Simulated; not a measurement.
A generator proposed this cell of Hf3SnS8.

```
CELL_PARAMETERS angstrom
3.65344 2.10932 5.96605
-3.65344 2.10932 5.96605
0.00000 -4.21863 5.96605
ATOMIC_POSITIONS crystal
Hf 0.50000 0.50000 0.00000
Hf 0.50000 0.00000 0.50000
Hf 0.00000 0.50000 0.50000
Sn 0.50000 0.50000 0.50000
S 0.74701 0.74701 0.25896
S 0.74701 0.74701 0.74701
S 0.74701 0.25896 0.74701
S 0.25896 0.74701 0.74701
S 0.25299 0.25299 0.74104
S 0.25299 0.25299 0.25299
S 0.25299 0.74104 0.25299
S 0.74104 0.25299 0.25299
```

Method: DFT PBE, scalar-relativistic, plane waves, PAW. Settings: cutoff 420 eV, Γ-centred mesh 4×4×4 on the computed 12-atom cell, Gaussian smearing of 0.10 eV; no spin polarisation.

Energies over the elements count from the elements' standard structures at the same level, with no fitted energy shifts. The references include grey tin.

Task: Estimate its pressure, forces and energy as it stands.

Result: The pressure is 2.5 GPa (the mean over three directions, positive in compression), the largest force is 0.36 eV/Å, and the energy is −1.21 eV/atom against the elements. The shortest distance is 2.55 Å.

Task: How much does it gain on relaxing, and where does it end?

Result: Relaxing gains under 0.1 eV/atom (the start's value is from the coarse mesh, so the gain is rough) in 5 ionic steps and ends at −1.22 eV/atom on the finer mesh. The symmetry stays R-3m (No. 166). The volume per atom grows by 3.9 %, from 23.0 to 23.9 Å³. The shortest distance goes from 2.55 Å (Hf–S and Sn–S) to 2.56 Å (Hf–S). Conventional cell: a = 7.361 Å, c = 18.319 Å. Hf is surrounded by 6 S at 2.56–2.57 Å; around Sn lie 6 S at 2.61 Å; around S on a site of symmetry m lie 2 Hf at 2.57 Å and 1 Sn at 2.61 Å; 1 more site not described.

The last run used a 6×6×6 mesh for its 12-atom cell and Gaussian smearing of 0.10 eV. These runs have no spin–orbit coupling, which can matter for Hf. The reference form of S is held partly by dispersion forces, which this level lacks. The relaxation can't lower the symmetry of the start. A structure relaxed within its symmetry needn't be a true minimum. Another cell of Hf3SnS8 relaxed alike, in P3m1, lies 56 meV/atom lower, so this cell isn't the stable form at this level.

Wall-clock times with 12 atoms in the input, where recorded: PBE single point, 53 s; PBE cell relaxation (2 runs), 9.6 to 12 min each. They ran on one thread of Intel Xeon at 2.5 GHz (Skylake/Cascade Lake). Launch command: `dft run input.yaml --threads 1 --pin off --max-ram 2560MiB --backend cpu --events-out ev --progress --plain --runs-dir out`. The times give a sense of scale, and aren't a controlled comparison. The hosts were shared, and the program was a development build.
